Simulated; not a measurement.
In4P3N, ordered on the zincblende lattice (P-4m2) with 8 atoms a cell, relaxed with r2SCAN. The symmetry is P-4m2 (No. 115, tetragonal); a = 4.034 Å, c = 11.219 Å in the conventional setting, 22.82 Å³ an atom. Around N lie 4 In at 2.27 Å; around In lie 2 N at 2.27 Å and 2 P at 2.53 Å; around P lie 4 In at 2.52–2.53 Å; around In lie 4 P at 2.52–2.53 Å; around P lie 4 In at 2.53 Å.

```cif
data_structure
_symmetry_space_group_name_H-M 'P-4m2'
_symmetry_Int_Tables_number 115
_cell_length_a 4.0343
_cell_length_b 4.0343
_cell_length_c 11.2186
_cell_angle_alpha 90.000
_cell_angle_beta 90.000
_cell_angle_gamma 90.000
_cell_volume 182.59
loop_
_atom_site_label
_atom_site_type_symbol
_atom_site_symmetry_multiplicity
_atom_site_Wyckoff_symbol
_atom_site_fract_x
_atom_site_fract_y
_atom_site_fract_z
_atom_site_occupancy
N1 N 1 a 0.00000 0.00000 0.00000 1
In1 In 2 g 0.00000 0.50000 0.90712 1
P1 P 2 f 0.50000 0.50000 0.77172 1
In2 In 2 g 0.50000 0.00000 0.63642 1
P2 P 1 d 0.00000 0.00000 0.50000 1
```

The questions ask for values computed with a PAW code on this geometry. Note: simulated data, non-magnetic, for a generated structure that need not be the stable one.

Q: What gap does PBE give, and where are the band edges?

A: With PBE the gap closes, the bands meeting at Γ.

Q: How does the gap change from PBE to PBE+SOC (6×6×2)?

A: PBE+SOC gives a direct gap of 0.04 eV at Γ. (With 0.02 eV of smearing so small a gap leaves both edges partly filled, and it could close between the points sampled.)

Q: How does the gap change from PBE to r2SCAN (6×6×2)?

A: r2SCAN gives a direct gap of 0.23 eV at Γ.

Q: How does the gap change from PBE to HSE06 (4×4×2)?

A: The HSE06 gap is direct at Γ: 0.58 eV.

Q: What do these levels agree on?

A: The levels disagree on the kind of gap: direct with PBE+SOC, r2SCAN, HSE06; zero gap with PBE.

Only the levels marked +SOC include spin-orbit coupling.

The meshes of the hybrids are coarse, so their gaps aren't converged to the digits shown.

Small gaps with spin-orbit coupling can be splittings of inverted bands, not the fundamental gap; semilocal functionals often invert bands that the real crystal keeps in order.

Gaps under 0.1 eV (PBE+SOC) can't be told from a closed one: the bands may be in normal order or already inverted, which a gap's size doesn't show.

Time and hardware: 6 timed runs behind this (inputs of 8 atoms) needed 10 s to 1.8 min of wall time each (median 33 s), on 4 threads of Arm Neoverse V1. Among them: r2SCAN single point, 10 s; PBE band structure, 15 s; PBE relaxation, 32 s; r2SCAN relaxation, 34 s; HSE06 single point, 1.8 min. Launch command: `dft run input.yaml --threads 4 --pin off --max-ram 6451MiB --backend cpu --events-out ev --progress --plain --runs-dir out`. This isn't a like-for-like benchmark. The hosts were shared, and the program was a development build.
